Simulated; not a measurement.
Computed with DFT PBE, scalar-relativistic, plane waves, PAW. All cells share a 420 eV cutoff and Γ-centred k meshes spaced at most about 0.3 Å⁻¹ (about 0.25 or finer for metals, 2π included). No spin polarisation.

These are static total energies at zero pressure.

Two relaxed structures of GaSe₃:

A. Space group I4/mcm (No. 140), tetragonal, a = 6.908 Å, c = 9.896 Å. Around Ga lie 2 Se at 2.47 Å and 4 Se at 2.76 Å; Se on a site of symmetry m2m has 1 Se at 2.30 Å and 2 Ga at 2.76 Å; Se on a site of symmetry 422 has 2 Ga at 2.47 Å.

B. Space group P6_3/mmc (No. 194), hexagonal, a = 6.521 Å, c = 5.710 Å. Around Ga lie 12 Se at 3.20–3.29 Å; Se has 2 Se at 2.52 Å and 4 Ga at 3.20–3.29 Å.

Problem. Which form is favoured at zero pressure, and by what margin per atom?

Solution. A is lower, by 204 meV/atom. A has space group I4/mcm (No. 140), 29.5 Å³/atom and no gap on its mesh; B has Ga and Se ordered on hcp sites, space group P6_3/mmc (No. 194), 26.3 Å³/atom and no gap. Counting Se atoms around Ga (those within 1.25 times the shortest such distance or 1.15 times the sum of covalent radii; a plus sign parts nearer from farther groups; the shortest distance is added where it is long for a bond), A has Ga 2+4 and B has Ga 12 from 3.2 Å. A holds Se–Se pairs (shortest 2.30 Å); B holds Se–Se units of three or more atoms (shortest 2.52 Å). The lower one is the more open, so pressure narrows the difference. Even the lower one lies +0.10 eV/atom against the reference forms of the elements (uncorrected), so neither is stable at this level. Both come from invented guesses.

Cells relaxed within their symmetry can be saddle points.
